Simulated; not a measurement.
# Ge: the cost of one run

Computed with an electronic-structure code (DFT r2SCAN, spin-orbit coupling, plane waves, PAW, and further levels as typed in the inputs, unless a step's input says otherwise).

### 1 The starting structure

The structure is tetragonal, space group I4_1/amd (No. 141). Conventional cell: a = 3.957 Å, b = 3.957 Å, c = 5.884 Å, α = 90.00°, β = 90.00°, γ = 90.00°. Around Ge (site symmetry -4m2) lie 4 Ge at 2.47 Å.

Structure file:

```cif
data_structure
_symmetry_space_group_name_H-M 'P 1'
_symmetry_Int_Tables_number 1
_cell_length_a 4.0603
_cell_length_b 4.0603
_cell_length_c 3.9571
_cell_angle_alpha 60.837
_cell_angle_beta 60.837
_cell_angle_gamma 58.326
_cell_volume 46.07
loop_
_atom_site_label
_atom_site_type_symbol
_atom_site_fract_x
_atom_site_fract_y
_atom_site_fract_z
_atom_site_occupancy
Ge1 Ge 0.00000 0.00000 0.00000 1
Ge2 Ge 0.25000 0.25000 0.25000 1
```

### 2 Single point: Ge

Contents of input.yaml:

```yaml
crystal:
  lattice:
    - [0.0, 2.798107, 2.94216]
    - [2.798107, 0.0, 2.94216]
    - [2.798107, 2.798107, 0.0]
  atoms:
    - { symbol: Ge, position: [0.0, 0.0, 0.0] }
    - { symbol: Ge, position: [0.25, 0.25, 0.25] }
scf:
  occupations: { method: gaussian, width: 0.01 }
  n_extra_bands: 8
output:
  eigenvalues: true
  eigenstates:
    kpoints: [[0, 0, 0], [0.5, 0.5, 0.5], [0.5, 0, 0]]
    e_range: [-1.2, 1.6]
  write_density: true
  write_potential: true
  elf: true
  volumetric_format: npy
hamiltonian:
  xc: r2scan
  pseudopotentials: { kind: paw_fr }
kpoints:
  mp_grid: { grid: [10, 10, 10] }
magnetization:
  noncollinear: true
  spin_orbit: true
```

On the command line:

```console
$ dft run input.yaml --threads 8 --pin off --max-ram 16384MiB --backend cpu --events-out ev --progress --plain --runs-dir out
```

**Question.** How long does this run take on 8 threads of Intel Xeon Platinum 8259CL at 2.50GHz (Skylake/Cascade Lake), shared host, and how much memory does it need?

About 14 s, with a peak of 0.98 GiB.
